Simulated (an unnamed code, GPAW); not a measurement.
# Geometry or basis: what sets the conductance of ethane-1,2-dithiol between two Pd chains, part 3 of 5

Wanted: T(E) of ethane-1,2-dithiol between two Pd chains at a relaxed geometry in two programs, beside the unrelaxed structure.

GPAW 26.7.0 and the unnamed code; unnamed-code plane waves; relaxation of the junction with the lead ends held; PAW set soft_1 (the session's first sound run).

So far, transmission at the Fermi level (one spin): step 3 (plane waves, PBE) 0.742. Also conductance of the perfect lead (G₀): step 3 3.99.

**4. GPAW, dzp**

Localised orbitals split the wire into layers that couple to their neighbours alone, which is what the Green's function method needs; double zeta with polarisation is the usual level for numbers.

This step: GPAW LCAO, PAW setups; Landauer transmission from Green's functions with principal layers (ASE), zero bias (GPAW 26.7.0).

The input, run.py:

```python
import json
import numpy as np
from ase import Atoms
from ase.transport.calculators import TransportCalculator
from gpaw import GPAW, FermiDirac
from gpaw.lcao.tools import get_lcao_hamiltonian
from scipy.linalg import eigh

# The junction with lead layers at both ends, along the third cell vector
device = Atoms(
    ['Pd', 'Pd', 'Pd', 'Pd', 'Pd', 'Pd', 'Pd', 'Pd', 'S', 'H', 'H', 'C', 'C', 'H', 'H', 'S', 'Pd', 'Pd', 'Pd', 'Pd', 'Pd', 'Pd', 'Pd', 'Pd'],
    positions=[
        [4.66787, 4.50000, 1.25000],
        [4.66787, 4.50000, 3.75000],
        [4.66787, 4.50000, 6.25000],
        [4.66787, 4.50000, 8.75000],
        [4.66787, 4.50000, 11.25000],
        [4.66787, 4.50000, 13.75000],
        [4.15444, 4.10637, 16.19175],
        [5.28041, 4.87398, 18.34439],
        [5.23912, 3.84791, 20.29179],
        [5.99911, 4.29587, 23.10994],
        [4.69751, 5.85516, 21.59016],
        [4.43141, 4.79358, 21.66569],
        [4.90918, 4.20132, 23.00969],
        [4.64288, 3.13981, 23.08542],
        [3.34151, 4.69881, 21.56541],
        [4.10177, 5.14713, 24.38371],
        [4.05896, 4.12154, 26.33136],
        [5.18553, 4.88911, 28.48370],
        [4.66787, 4.50000, 30.92532],
        [4.66787, 4.50000, 33.42532],
        [4.66787, 4.50000, 35.92532],
        [4.66787, 4.50000, 38.42532],
        [4.66787, 4.50000, 40.92532],
        [4.66787, 4.50000, 43.42532]],
    cell=[[9.33574, 0.0, 0.0], [0.0, 9.0, 0.0], [0.0, 0.0, 44.67532]],
    pbc=True)

# One principal layer of the lead: the first 5 atoms of the device
lead = Atoms(
    ['Pd', 'Pd', 'Pd', 'Pd', 'Pd'],
    positions=[
        [4.66787, 4.50000, 1.25000],
        [4.66787, 4.50000, 3.75000],
        [4.66787, 4.50000, 6.25000],
        [4.66787, 4.50000, 8.75000],
        [4.66787, 4.50000, 11.25000]],
    cell=[[9.33574, 0.0, 0.0], [0.0, 9.0, 0.0], [0.0, 0.0, 12.5]],
    pbc=True)

settings = dict(mode='lcao', basis='dzp', xc='PBE', h=0.2,
                occupations=FermiDirac(0.1), maxiter=250,
                mixer=dict(beta=0.1, nmaxold=8, weight=100.0),
                convergence=dict(density=0.0001))
energies = np.arange(-2, 2 + 1e-9, 0.025)
eta = 0.0001
n1, n2 = 1, 1
# k and -k transmit alike, so half of the mesh across the current serves
mesh = [(i, j) for i in range(n1) for j in range(n2) if (i, j) <= (-i % n1, -j % n2)]
weights = np.array([1 if (i, j) == (-i % n1, -j % n2) else 2 for i, j in mesh]) / (n1 * n2)


def ground_state(atoms, size, txt):
    atoms.calc = GPAW(kpts={'size': size, 'gamma': True}, symmetry={'tolerance': 1e-3}, txt=txt, **settings)
    atoms.get_potential_energy()
    return atoms.calc.get_fermi_level()


def blocks(atoms, fermi, points, nz, cells):
    """H - E_F S and S between cell 0 and the cells above it, at each point across the current."""
    kz = np.arange(nz) / nz
    calc = atoms.calc.fixed_density(kpts=[(*k, z) for k in points for z in kz], symmetry='off', txt=None)
    H, S = get_lcao_hamiltonian(calc)
    H = (H - fermi * S).reshape(len(H), len(points), nz, *S.shape[1:])
    S = S.reshape(H.shape[1:])
    phases = [np.exp(-2j * np.pi * kz * R) / nz for R in cells]
    return [(np.einsum('skzij,z->ksij', H, p), np.einsum('kzij,z->kij', S, p)) for p in phases]


def pair(a, b):
    return np.block([[a, b], [b.T.conj(), a]])


def count_channels(h, s, cells, nk=240):
    """Half the number of times that the lead's bands cross each energy, unfolded to its shortest repeat."""
    b = len(h) // cells
    bands = []
    for k in (np.arange(nk + 1) + 0.5) / nk:
        hk, sk = h[:b, :b].copy(), s[:b, :b].copy()
        for R in range(1, cells):
            phase, block = np.exp(2j * np.pi * k * R), slice(R * b, (R + 1) * b)
            hk += h[:b, block] * phase + (h[:b, block] * phase).T.conj()
            sk += s[:b, block] * phase + (s[:b, block] * phase).T.conj()
        w, u = eigh(sk)
        x = u[:, w > 1e-5] / w[w > 1e-5]**0.5  # drop near-dependent combinations
        bands.append(np.r_[eigh(x.T.conj() @ hk @ x, eigvals_only=True), [1e9] * (w <= 1e-5).sum()])
    below = np.array(bands)[:, :, None] < energies
    return (below[1:] != below[:-1]).sum((0, 1)) / 2


fermi_lead = ground_state(lead, (1, 1, 9), 'lead.txt')
fermi_device = ground_state(device, (1, 1, 2), 'device.txt')
T, channels, eigen, tail, misfit, shifts = [], [], [], 0.0, 0.0, []
for first in range(0, len(mesh), 192):
    points = [(i / n1, j / n2) for i, j in mesh[first:first + 192]]
    (H0k, S0k), (H1k, S1k), (H2k, _) = blocks(lead, fermi_lead, points, 5, range(3))
    [(Hk, Sk)] = blocks(device, fermi_device, points, 2, [0])
    tail = max(tail, abs(H2k).max())
    for H0, S0, H1, S1, H, S in zip(H0k, S0k, H1k, S1k, Hk, Sk):
        n = len(S0)
        # Shift the lead onto the potential of the device's first layer
        shift = ((H[:, 0, 0] - H0[:, 0, 0]) / S0[0, 0]).real.mean()
        shifts.append(shift)
        misfit = max(misfit, abs(H[:, :n, :n] - H0 - shift * S0).max())
        Tk, Ck, Ek = [], [], []
        for s in range(len(H)):
            t = s % len(H0)  # a lead without moments serves both spins
            h1, s1 = pair(H0[t] + shift * S0, H1[t] + shift * S1), pair(S0, S1)
            leads = dict(h1=h1, s1=s1, energies=energies, eta=eta, eta1=eta, eta2=eta)
            calc = TransportCalculator(h=H[s], s=S, eigenchannels=3, **leads)
            Tk.append(calc.get_transmission())
            Ek.append(np.sort(calc.eigenchannels_ne, axis=0)[::-1])
            Ck.append(count_channels(h1, s1, 10))
        T.append(Tk)
        channels.append(Ck)
        eigen.append(Ek)
T, channels = np.array(T), np.array(channels)
mean, open_channels = np.einsum('kse,k->se', T, weights), np.einsum('kse,k->se', channels, weights)

print(f'basis functions: device {len(S)}, principal layer {n}')
print(f'Fermi level: lead {fermi_lead:.4f} eV, device {fermi_device:.4f} eV; lead shifted by {np.mean(shifts):.4f} eV')
print(f'largest coupling past the next layer {tail:.2e} eV, largest misfit of the first layer {misfit:.3f} eV')
print('  E-E_F (eV)   ' + 'T (one spin)  channels')
for e, t, c in zip(energies, mean.T, open_channels.T):
    print(f'{e:10.3f}  ', *[f'{x:11.4e}' for x in t], *[f'{x:9.4f}' for x in c])

kT = 8.617333e-5 * 300
fine = np.linspace(energies[0], energies[-1], 4001)
both = np.exp(np.interp(fine, energies, np.log(np.maximum(mean.sum(0) * 2 / len(mean), 1e-30))))
fermi = lambda mu: 1 / (1 + np.exp(np.clip((fine - mu) / kT, -200, 200)))
slope = fermi(0) * (1 - fermi(0)) / kT
G = np.trapezoid(both * slope, fine) / 2
seebeck = -np.trapezoid(both * slope * fine, fine) / (2 * G * 300) * 1e6
print(f'conductance at 300 K: {G:.5g} G0 a cell; thermopower {seebeck:.4g} uV/K')
bias = [0.1, 0.2, 0.5, 1.0, 1.5, 2.0]
current = [38.74 * np.trapezoid(both * (fermi(V / 2) - fermi(-V / 2)), fine) for V in bias]
for V, I in zip(bias, current):
    print(f'current from the zero-bias T(E) at {V} V: {I:.5g} uA')
zero = abs(energies).argmin()
json.dump(dict(energies=energies.tolist(), T=mean.tolist(), channels=open_channels.tolist(), G=G, seebeck=seebeck,
               bias=bias, current=current, tail=tail, misfit=misfit, shift=np.mean(shifts), n_device=len(S), n_lead=n,
               fermi=[fermi_lead, fermi_device], energy=device.get_potential_energy(),
               moments=device.get_magnetic_moments().tolist(), mesh=mesh, weights=weights.tolist(),
               T_k=T[:, :, zero].tolist(), eigen=np.array(eigen[0]).tolist()), open('result.json', 'w'))
```

Launch:

```
$ OMP_NUM_THREADS=1 OPENBLAS_NUM_THREADS=1 python run.py
```

What it wrote:

```text
basis functions: device 504, principal layer 135
Fermi level: lead -4.0563 eV, device -3.9766 eV; lead shifted by -0.0014 eV
largest coupling past the next layer 1.07e-04 eV, largest misfit of the first layer 0.022 eV
  E-E_F (eV)   T (one spin)  channels
    -2.000    1.1286e-01    3.0000
    -1.975    1.2511e-01    3.0000
    -1.950    1.3374e-01    3.0000
    -1.925    1.3747e-01    3.0000
    -1.900    1.3558e-01    3.0000
    -1.875    1.2924e-01    3.0000
    -1.850    1.1937e-01    3.0000
    -1.825    1.0772e-01    3.0000
    -1.800    9.5783e-02    3.0000
    -1.775    8.4609e-02    3.0000
    -1.750    7.4802e-02    3.0000
    -1.725    6.6594e-02    3.0000
    -1.700    5.9979e-02    3.0000
    -1.675    5.4829e-02    3.0000
    -1.650    5.0965e-02    3.0000
    -1.625    4.8207e-02    3.0000
[...]
1.825    2.3207e-02    1.0000
     1.850    2.3091e-02    1.0000
     1.875    2.2992e-02    1.0000
     1.900    2.2910e-02    1.0000
     1.925    2.2844e-02    1.0000
     1.950    2.2795e-02    1.0000
     1.975    2.2763e-02    1.0000
     2.000    2.2746e-02    1.0000
conductance at 300 K: 0.64429 G0 a cell; thermopower 57.16 uV/K
current from the zero-bias T(E) at 0.1 V: 4.9258 uA
current from the zero-bias T(E) at 0.2 V: 9.5332 uA
current from the zero-bias T(E) at 0.5 V: 18.99 uA
current from the zero-bias T(E) at 1.0 V: 25.771 uA
current from the zero-bias T(E) at 1.5 V: 30.154 uA
current from the zero-bias T(E) at 2.0 V: 33.633 uA
```

Numbers from this step:

| Item | Value |
| --- | --- |
| conductance | 0.6443 G₀ |
| largest coupling past the next principal layer | 1.07e-4 eV |
| largest misfit of the first principal layer | 0.02193 eV |
| shift that aligns the lead | -0.001359 eV |
| basis functions of the junction | 504 |
| basis functions of a principal layer | 135 |
| transmission at the Fermi level (one spin) | 0.6820 |

One spin. Transmission, zone mean against energy, zero at the Fermi level:

| energy (eV) | transmission, zone mean |
| --- | --- |
| -2.000 | 0.113 |
| -1.800 | 0.0958 |
| -1.600 | 0.0464 |
| -1.400 | 0.0576 |
| -1.200 | 0.273 |
| -1.075 | 0.725 |
| -1.000 | 0.363 |
| -0.800 | 0.0563 |
| -0.600 | 0.195 |
| -0.425 | 0.434 |
| -0.400 | 0.344 |
| -0.200 | 0.535 |
| -0.100 | 1.03 |
| 0.000 | 0.682 |
| 0.200 | 0.120 |
| 0.400 | 0.0962 |
| 0.600 | 0.0715 |
| 0.800 | 0.0532 |
| 1.000 | 0.0410 |
| 1.200 | 0.0331 |
| 1.400 | 0.0282 |
| 1.600 | 0.0251 |
| 1.800 | 0.0233 |
| 2.000 | 0.0227 |

Crossings of the lead's bands, unfolded to its shortest repeat. The open channels, zone mean by energy, zero at the Fermi level:

energy (eV), open channels, zone mean and a bar from the least value:
```
   -2.000       3.00 ###############
   -1.900       3.00 ###############
   -1.800       3.00 ###############
   -1.700       3.00 ###############
   -1.600       3.00 ###############
   -1.500       3.00 ###############
   -1.400       3.00 ###############
   -1.300       3.00 ###############
   -1.200       3.00 ###############
   -1.100       3.00 ###############
   -1.000       5.00 ##############################
   -0.900       5.00 ##############################
   -0.800       5.00 ##############################
   -0.700       5.00 ##############################
   -0.600       5.00 ##############################
   -0.500       5.00 ##############################
   -0.400       4.00 ######################
   -0.300       4.00 ######################
   -0.200       4.00 ######################
   -0.100       4.00 ######################
    0.000       4.00 ######################
    0.100       4.00 ######################
    0.200       1.00 
    0.300       1.00 
    0.400       1.00 
    0.500       1.00 
    0.600       1.00 
    0.700       1.00 
    0.800       1.00 
    0.900       1.00 
    1.000       1.00 
    1.100       1.00 
    1.200       1.00 
    1.300       1.00 
    1.400       1.00 
    1.500       1.00 
    1.600       1.00 
    1.700       1.00 
    1.800       1.00 
    1.900       1.00 
    2.000       1.00
```

Not self-consistent under bias; the bias window is split evenly. Table of current through one cell, from the zero-bias transmission by bias:

| bias (V) | current through one cell, from the zero-bias transmission (μA) |
| --- | --- |
| 0.100 | 4.93 |
| 0.200 | 9.53 |
| 0.500 | 19.0 |
| 1.000 | 25.8 |
| 1.500 | 30.2 |
| 2.000 | 33.6 |

The transmission of the three most open eigenchannels by energy, zero at the Fermi level:

| energy (eV) | channel 1 | channel 2 | channel 3 |
| --- | --- | --- | --- |
| -2.000 | 0.113 | 2.3e-4 | 3.4e-5 |
| -1.900 | 0.135 | 5.5e-4 | 8.9e-5 |
| -1.800 | 0.0943 | 0.00124 | 2.1e-4 |
| -1.700 | 0.0569 | 0.00258 | 4.7e-4 |
| -1.600 | 0.0409 | 0.00454 | 9.6e-4 |
| -1.500 | 0.0383 | 0.00626 | 0.00181 |
| -1.400 | 0.0476 | 0.00711 | 0.00295 |
| -1.300 | 0.0836 | 0.0110 | 0.00269 |
| -1.200 | 0.245 | 0.0265 | 0.00128 |
| -1.100 | 0.656 | 0.0671 | 3.1e-4 |
| -1.000 | 0.330 | 0.0323 | 4.1e-4 |
| -0.900 | 0.0643 | 0.0132 | 5.9e-4 |
| -0.800 | 0.0356 | 0.0195 | 0.00113 |
| -0.700 | 0.0608 | 0.0423 | 0.00181 |
| -0.600 | 0.134 | 0.0588 | 0.00205 |
| -0.500 | 0.0930 | 0.0690 | 9.8e-4 |
| -0.400 | 0.214 | 0.128 | 0.00164 |
| -0.300 | 0.125 | 0.0306 | 0.0113 |
| -0.200 | 0.378 | 0.155 | 0.00275 |
| -0.100 | 0.930 | 0.0945 | 9.2e-4 |
| 0.000 | 0.615 | 0.0664 | 3.4e-4 |
| 0.100 | 0.0746 | 0.0443 | 6.7e-5 |
| 0.200 | 0.120 | 6.2e-10 | 0 |
| 0.300 | 0.110 | 6.2e-10 | 0 |
| 0.400 | 0.0962 | 6.2e-10 | 0 |
| 0.500 | 0.0832 | 6.2e-10 | 0 |
| 0.600 | 0.0715 | 6.2e-10 | 0 |
| 0.700 | 0.0615 | 6.2e-10 | 0 |
| 0.800 | 0.0532 | 6.2e-10 | 0 |
| 0.900 | 0.0464 | 6.1e-10 | 0 |
| 1.000 | 0.0410 | 6.1e-10 | 0 |
| 1.100 | 0.0366 | 6.0e-10 | 0 |
| 1.200 | 0.0331 | 6.0e-10 | 0 |
| 1.300 | 0.0304 | 5.9e-10 | 0 |
| 1.400 | 0.0282 | 5.8e-10 | 0 |
| 1.500 | 0.0264 | 5.6e-10 | 0 |
| 1.600 | 0.0251 | 5.5e-10 | 0 |
| 1.700 | 0.0240 | 5.3e-10 | 0 |
| 1.800 | 0.0233 | 5.1e-10 | 0 |
| 1.900 | 0.0229 | 4.8e-10 | 0 |
| 2.000 | 0.0227 | 4.5e-10 | 0 |

At the Fermi level T is 0.682 against 0.742 in plane waves. Couplings past the next layer reach 1.1e-4 eV, small enough to drop; the matrix elements of the cell's first layer differ from the bulk lead's by up to 0.022 eV. That layer keeps its own values in the calculation, and only beyond it is the lead taken as perfect. The Fermi levels of lead and junction count from different zeros of potential, one for each periodic cell; with both set to zero, the small remaining shift is what aligns them. By hand: G = 0.6443 × 77.48 μS = 49.9 μS, a resistance of 20.0 kΩ; at 0.1 V a linear junction would pass 4.99 μA, and the integral over the bias window gives 4.93 μA.

**5. Single-zeta polarised basis**

The second zeta is dropped, the polarisation orbitals stay.

run.py, as its differences from that of step 4:

```diff
@@ -51,3 +51,3 @@
 
-settings = dict(mode='lcao', basis='dzp', xc='PBE', h=0.2,
+settings = dict(mode='lcao', basis='szp(dzp)', xc='PBE', h=0.2,
                 occupations=FermiDirac(0.1), maxiter=250,
```

What it wrote:

```text
basis functions: device 292, principal layer 75
Fermi level: lead -4.2191 eV, device -4.2049 eV; lead shifted by 0.0002 eV
largest coupling past the next layer 1.09e-04 eV, largest misfit of the first layer 0.036 eV
  E-E_F (eV)   T (one spin)  [channel counts left out]
    -2.000    1.7291e-01
    -1.975    1.8859e-01
    -1.950    1.9409e-01
[...]
1.975    3.1160e-02
     2.000    3.1332e-02
conductance at 300 K: 0.71206 G0 a cell; thermopower 64.76 uV/K
current from the zero-bias T(E) at 0.1 V: 5.2997 uA
current from the zero-bias T(E) at 0.2 V: 9.9185 uA
current from the zero-bias T(E) at 0.5 V: 19.712 uA
current from the zero-bias T(E) at 1.0 V: 24.339 uA
current from the zero-bias T(E) at 1.5 V: 28.813 uA
current from the zero-bias T(E) at 2.0 V: 31.03 uA
```

This step gave:

* conductance: 0.7121 G₀
* largest coupling past the next principal layer: 1.09e-4 eV
* largest misfit of the first principal layer: 0.03646 eV
* shift that aligns the lead: 1.81e-4 eV
* basis functions of the junction: 292
* basis functions of a principal layer: 75
* transmission at the Fermi level (one spin): 0.8790

One spin. Table of transmission, zone mean by energy, zero at the Fermi level:

energy (eV), transmission, zone mean and a bar:
```
   -2.000       0.17 ####
   -1.900       0.17 ####
   -1.800       0.10 ##
   -1.700       0.06 #
   -1.600       0.06 #
   -1.500       0.07 #
   -1.400       0.15 ###
   -1.300       0.47 #############
   -1.275       0.51 ##############
   -1.200       0.20 #####
   -1.100       0.05 #
   -1.000       0.04 
   -0.900       0.06 #
   -0.800       0.08 #
   -0.700       0.13 ###
   -0.600       0.12 ##
   -0.550       0.29 #######
   -0.500       0.24 ######
   -0.400       0.11 ##
   -0.300       0.15 ###
   -0.200       0.65 ##################
   -0.150       1.08 ##############################
   -0.100       1.02 ############################
    0.000       0.88 ########################
    0.100       0.08 #
    0.200       0.08 #
    0.300       0.07 #
    0.400       0.07 #
    0.500       0.06 #
    0.600       0.06 #
    0.700       0.06 #
    0.800       0.05 #
    0.900       0.05 
    1.000       0.04 
    1.100       0.04 
    1.200       0.04 
    1.300       0.04 
    1.400       0.03 
    1.500       0.03 
    1.600       0.03 
    1.700       0.03 
    1.800       0.03 
    1.900       0.03 
    2.000       0.03
```

The conductance, 0.712 G₀, lies 11 % above that of the dzp run.

**6. Minimal basis**

The minimal basis is the cheapest rung: no second zeta and no polarisation.

run.py, as its differences from that of step 5:

```diff
@@ -51,3 +51,3 @@
 
-settings = dict(mode='lcao', basis='szp(dzp)', xc='PBE', h=0.2,
+settings = dict(mode='lcao', basis='sz(dzp)', xc='PBE', h=0.2,
                 occupations=FermiDirac(0.1), maxiter=250,
```

What it wrote:

```text
basis functions: device 212, principal layer 60
Fermi level: lead -4.2345 eV, device -4.2311 eV; lead shifted by -0.0011 eV
largest coupling past the next layer 1.09e-04 eV, largest misfit of the first layer 0.020 eV
  E-E_F (eV)   T (one spin)  [channel counts left out]
    -2.000    9.7683e-02
    -1.975    1.0557e-01
    -1.950    1.0916e-01
[...]
1.975    3.3564e-02
     2.000    3.3877e-02
conductance at 300 K: 0.64672 G0 a cell; thermopower 65.77 uV/K
current from the zero-bias T(E) at 0.1 V: 4.8922 uA
current from the zero-bias T(E) at 0.2 V: 9.3371 uA
current from the zero-bias T(E) at 0.5 V: 17.83 uA
current from the zero-bias T(E) at 1.0 V: 22.233 uA
current from the zero-bias T(E) at 1.5 V: 25.966 uA
current from the zero-bias T(E) at 2.0 V: 27.983 uA
```

This step gave:

```
conductance                                 : 0.6467 G₀
largest misfit of the first principal layer : 0.02021 eV
shift that aligns the lead                  : -0.001103 eV
basis functions of the junction             : 212
basis functions of a principal layer        : 60
transmission at the Fermi level (one spin)  : 0.7277
```

One spin. Table of transmission, zone mean by energy, zero at the Fermi level:

| energy (eV) | transmission, zone mean |
| --- | --- |
| -2.000 | 0.0977 |
| -1.900 | 0.102 |
| -1.800 | 0.0656 |
| -1.700 | 0.0464 |
| -1.600 | 0.0439 |
| -1.500 | 0.0498 |
| -1.400 | 0.0728 |
| -1.300 | 0.189 |
| -1.200 | 0.584 |
| -1.175 | 0.589 |
| -1.100 | 0.255 |
| -1.000 | 0.0608 |
| -0.900 | 0.0479 |
| -0.800 | 0.0584 |
| -0.700 | 0.0977 |
| -0.600 | 0.140 |
| -0.500 | 0.259 |
| -0.400 | 0.125 |
| -0.300 | 0.107 |
| -0.200 | 0.426 |
| -0.125 | 1.03 |
| -0.100 | 1.03 |
| 0.000 | 0.728 |
| 0.100 | 0.0811 |
| 0.200 | 0.0781 |
| 0.300 | 0.0694 |
| 0.400 | 0.0631 |
| 0.500 | 0.0587 |
| 0.600 | 0.0548 |
| 0.700 | 0.0511 |
| 0.800 | 0.0475 |
| 0.900 | 0.0441 |
| 1.000 | 0.0411 |
| 1.100 | 0.0385 |
| 1.200 | 0.0364 |
| 1.300 | 0.0347 |
| 1.400 | 0.0335 |
| 1.500 | 0.0326 |
| 1.600 | 0.0321 |
| 1.700 | 0.0319 |
| 1.800 | 0.0322 |
| 1.900 | 0.0328 |
| 2.000 | 0.0339 |

The conductance, 0.647 G₀, lies 0.4 % above that of the dzp run.

(Continued in part 4 of 5.)

[Logs are printed without paths, hosts, clocks, repeated set-up lines and the standing remarks that a program may print on its own settings, such as how far it seeks lower states.]

[Hosts, paths, dates, database ids (printed as entryN), source tags and the programs' standing remarks are cut or masked in the printed files.]
